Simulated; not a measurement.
## In3Sb on several prototypes: a ranking of structure types by relaxed energy

Run with the program's Python interface.

`run_prototypes.py`:
```python
"""Relaxed energies of In3Sb in several structure types."""

import warnings

import dft
import numpy as np
import spglib


def fe3al(a_site, b_site, a):
    return (
        dft.Lattice.fcc(a)
        .space_group(225)
        .atom(a_site, (0, 0, 0))
        .atom(b_site, (0.5, 0.5, 0.5))
        .atom(b_site, (0.25, 0.25, 0.25))
        .primitive()
    )


def cu3au(a_site, b_site, a):
    return (
        dft.Lattice.cubic(a)
        .space_group(221)
        .atom(a_site, (0, 0, 0))
        .atom(b_site, (0, 0.5, 0.5))
    )


def reo3(A, B, a):
    return (
        dft.Lattice.cubic(a)
        .space_group(221)
        .atom(A, (0, 0, 0))
        .atom(B, (0.5, 0, 0))
    )


def ground_state(name, crystal):
    calc = (
        crystal.calculation()
        .scf(tolerance=1e-07, extra_bands=4)
        .basis(18 * dft.Ha)
        .functional("pbesol")
        .kpoints(spacing=0.52)
        .occupations("fermi_dirac", width=0.01)
        .stress()  # positive in compression
        .band_table()
    )
    calc = calc.relax(force_tolerance=0.03, cell=True)
    return calc.run(threads=1)

def relaxed_twice(name, crystal):
    # the second pass draws mesh and plane waves anew for the relaxed cell
    first = ground_state(name, crystal)
    again = dft.Crystal(lattice=dft.Lattice.of(first.lattice.cell_ang))
    for site in first.report["lattice"]["sites"]:
        again = again.atom(site["symbol"], site["position_frac"])
    return ground_state(name, again)


def volume_per_atom(outcome):
    return abs(np.linalg.det(outcome.lattice.cell_ang)) / len(outcome.lattice.sites)


def space_group(outcome):
    sites = outcome.report["lattice"]["sites"]
    kinds = sorted({site["symbol"] for site in sites})
    cell = (outcome.lattice.cell_ang, [site["position_frac"] for site in sites], [kinds.index(site["symbol"]) for site in sites])
    return spglib.get_spacegroup(cell, symprec=0.01)


def main() -> None:
    # a is a first guess in angstrom
    warnings.simplefilter("ignore")

    phases = {}
    phases["Fe3Al"] = fe3al("Sb", "In", 7.68)
    phases["Cu3Au"] = cu3au("Sb", "In", 4.84)
    phases["ReO3"] = reo3("Sb", "In", 5.28)

    done = {name: relaxed_twice(name, crystal) for name, crystal in phases.items()}

    energy = {name: o.report["energy_sigma0_ev"] / len(o.lattice.sites) for name, o in done.items()}
    lowest = min(energy.values())
    rows = [(name, len(o.lattice.sites), 1000 * (energy[name] - lowest), volume_per_atom(o), space_group(o)) for name, o in done.items()]
    rows.sort(key=lambda row: row[2])
    print("| phase | atoms | dE (meV/atom) | V (A^3/atom) | space group |")
    print("| --- | --- | --- | --- | --- |")
    for row in rows:
        print(f"| {row[0]} | {row[1]:d} | {row[2]:.1f} | {row[3]:.3f} | {row[4]} |")


if __name__ == "__main__":
    main()
```

```console
$ python run_prototypes.py
| phase | atoms | dE (meV/atom) | V (A^3/atom) | space group |
| --- | --- | --- | --- | --- |
| Cu3Au | 4 | 0.0 | 26.604 | Pm-3m (221) |
| Fe3Al | 4 | 78.9 | 25.943 | Fm-3m (225) |
| ReO3 | 4 | 892.3 | 46.841 | Pm-3m (221) |
```

Caveats:
- The settings weren't tested for convergence.
- For the metals among these phases the mesh is modest: differences between phases can be off by up to 40 meV an atom.
- The program warned that this SCF threshold is loose for forces or stresses.
- The cells are built on prototypes, so most aren't the phase found in nature. Rows bear the name of their start, and a relaxation keeps or raises the symmetry. Differences under about 40 meV an atom lie within the error of mesh and functional.
- The script silences warnings, which a real study should read.
- Finished in 40 s on 1 thread of Arm Neoverse V2 (shared host), peak memory 0.51 GiB.
